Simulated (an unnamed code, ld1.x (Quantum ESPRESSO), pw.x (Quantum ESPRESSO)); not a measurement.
# Equation-of-state test of one TM potential (silicon (Si))

ld1.x (Quantum ESPRESSO) 7.5 input, shortened:

```
&input
   title='Si', zed=14., rel=1, dft='PW', iswitch=3,
   config='[Ne] 3s2 3p2 3d-2'
 /
 &inputp
   pseudotype=2, tm=.true., lloc=2,
   nlcc=.true., new_core_ps=.true., rcore=0.95
 /
3
3S  1  0   2.00   0.00  1.30  1.30  0.0
3P  2  1   2.00   0.00  2.10  2.10  0.0
3D  3  2  -2.00  -0.05  2.15  2.15  0.0
 &test
   configts(1)='3s2 3p2'
 /
```

Atomic tests: cutoffs needed: 40 Ry and 90 Ry (the cutoffs (Ry, on a coarse ladder) from which the occupation-weighted sum of valence levels, in a spherical-Bessel basis at the reference potential, stays within 10 and 1 mRy of its value at 400 Ry); ghost test: no extra level below or beside the all-electron valence levels (s, p, d, f tested) (spherical-Bessel basis up to 400 Ry, 20 bohr box); largest excitation error: +94 meV (all-electron minus pseudo) for 3s1 3p0, out of 7 test configurations.

Crystal test: sc Si in pw.x 7.5, no spin, 13³ k-points, Fermi–Dirac smearing 0.01 Ry, cutoffs 110/440 Ry. The reference is all-electron LAPW (unnamed code) with the same functional, mesh and smearing; V0 and B0 come from Birch–Murnaghan fits to the pressures at five volumes. Errors are pseudo minus all-electron; Δ is the rms difference of the E(V) curves that follow from these fits, minima aligned, over ±6 % about the mean V0. Mesh and smearing are coarse, so the numbers serve the comparison and aren't converged zero-temperature values; the lattice is a test structure that the element need not adopt.

```
V (Å³/atom)  P all-electron (GPa)  P pseudo (GPa)
     14.919                  6.32            5.42
     15.311                  3.01            2.19
     15.704                  0.11           -0.64
     16.097                 -2.43           -3.11
     16.489                 -4.66           -5.28
```

All-electron: a0 = 2.505 Å (V0 = 15.72 Å³/atom), B0 = 108.0 GPa.

Pseudopotential: mean pressure error (GPa): -0.75; a0 (Å): 2.499; a0 error (%): -0.23; B0 error (%): +0.4; Δ (meV/atom): 2.6.

At the middle volume, how do free energy and pressure move when the wave cutoff is lowered (ecutrho kept at four times it)?

```csv
cutoff (Ry),shift of F (meV/atom),shift of P (GPa)
50,+45.3,-0.20
66,+35.1,-0.79
88,+3.1,-0.35
```

The 8 pw.x runs together took about 63 s on one core of a shared server CPU.
